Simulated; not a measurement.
# A sheet of V2N under strain

A free-standing layer, 3 atoms in a cell of 2.867 × 2.867 Å at 120° (M2X type), 2.09 Å between its outer nuclei, built from a prototype, its stability not tested in these runs. The program: PBE+D3(BJ), PAW, 420 eV, 18×18×1 mesh. It is strained by x per cent equally along both axes, atoms relaxed; y is the tensile stress along x per length. The small cell can't ripple, as a free sheet would under compression.

| x (%) | y (N/m) | vacuum level over E_F (eV) |
| --- | --- | --- |
| -4.0 | -8.28 | 4.93 |
| -2.0 | ? | ? |
| 0.0 | 0.00 | 4.75 |
| 2.0 | 4.07 | 4.71 |
| 4.0 | 6.85 | 4.69 |
| 7.0 | 6.77 | 4.80 |

Question: Fit y = c1 x + c2 x² to the other rows, give the stiffness, and predict the missing row.

Answer: Least squares on the rows shown. y = 1.795 x − 0.1041 x². The stiffness C11 + C12 is 100 c1 = 180 N/m. With a term in x³ added, the coefficient of x becomes 2.191, 22 % more, which shows how far this figure hangs on the form. At x = -2.0 the fit asked for gives -4.01 N/m. The run gave -4.35 N/m, so the fit is 0.34 N/m too high, within the rms miss on the fitted rows (0.92 N/m): the form describes this series only roughly.

In the withheld run the vacuum level lies 4.82 eV over E_F. Spin polarisation was left out, and a magnetic state may lie lower.

Cost: 6 runs of about 4.8 core-minutes in all, on Arm Neoverse V2 (shared hosts).